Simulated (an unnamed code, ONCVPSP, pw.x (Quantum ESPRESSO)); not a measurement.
From atom to crystal: ONCV potential for lithium (Li)

lithium, optimised norm-conserving Vanderbilt (ONCV), made with ONCVPSP 4.0.1.1 (patched build) (LDA (Perdew-Wang 92), scalar-relativistic). Core [He], reference 2s0.75 2p0.25. Waves: 2s: rc 2.70 bohr, ncon 4, nbas 7, qcut 2.3 1/bohr, 2 projectors, debl 3.9 Ha; 2p: rc 4.00 bohr, ncon 4, nbas 7, qcut 2.4 1/bohr, 1 projector; d scattering state at 0.27 Ha: rc 3.25 bohr, ncon 4, nbas 8, qcut 3.3 1/bohr, 3 projectors, debl 2.7 Ha. Local part: polynomial inside 2.45 bohr (lpopt 5, dvloc0 3 Ha). Core correction: Teter function, fcfact 3.25, rcfact 1.6.

Atomic tests: cutoffs needed: 2.1 Ha and 5.7 Ha (the cutoffs (Ha) at which the residual kinetic energy of the hardest occupied pseudo-wave falls to 1 and 0.1 mHa per electron) The cutoffs count occupied waves only; projector 2 of the s channel, the hardest unoccupied one, needs 21 Ha at the loose tolerance.; ghost test: ghosts flagged at negative energy: s at -135.7 eV; GHOST(+) flagged for s at 429.8 eV; a true bound ghost makes a file unfit for plane-wave use; largest excitation error: -4.5 meV (all-electron minus pseudo) for 2s0 2p1, out of 3 test configurations.

Crystal test: diamond Li in pw.x 7.5, no spin, 8³ k-points, Fermi–Dirac smearing 0.01 Ry, cutoffs 50/200 Ry. The reference is all-electron LAPW (unnamed code) with the same functional, mesh and smearing; V0 and B0 come from Birch–Murnaghan fits to the pressures at five volumes. Errors are pseudo minus all-electron; Δ is the rms difference of the E(V) curves that follow from these fits, minima aligned, over ±6 % about the mean V0. Mesh and smearing are coarse, so the numbers serve the comparison and aren't converged zero-temperature values; the lattice is a test structure that the element need not adopt.

| V (Å³/atom) | P all-electron (GPa) | P pseudo (GPa) |
| --- | --- | --- |
| 22.439 | 0.31 | -437.10 |
| 23.029 | 0.14 | -438.16 |
| 23.620 | -0.01 | -439.02 |
| 24.210 | -0.15 | -433.97 |
| 24.801 | -0.27 | -429.21 |

All-electron: a0 = 5.734 Å (V0 = 23.57 Å³/atom), B0 = 5.8 GPa.

Pseudopotential: converged, but broken (pressure over 100 GPa off). The pressure does not cross zero within the volumes sampled, so no fit is given. The largest radius (4.00 bohr) exceeds half the bond length (2.35 bohr), so the spheres overlap, which is one possible source of error among others. The pseudo pressure rises with volume over part of the range, a mechanical instability. Note: ghosts flagged at negative energy: s at -135.7 eV; GHOST(+) flagged for s at 429.8 eV. A true bound ghost makes a file unfit for plane-wave use. A pressure error of this size marks a broken potential; the numbers have no physical meaning.

**Question.** At the middle volume, how do free energy and pressure move when the wave cutoff is lowered (ecutrho kept at four times it)?

**Answer.**

| cutoff (Ry) | shift of F (meV/atom) | shift of P (GPa) |
| --- | --- | --- |
| 22 | +136442.4 | +438.51 |
| 30 | +136430.6 | +438.56 |
| 40 | +69853.0 | -1859.62 |

The run at the middle volume (29 k-points, 8 iterations) took about 13 s on one core of a shared host (Neoverse-N1, 64 threads, 124 GiB, load 56).
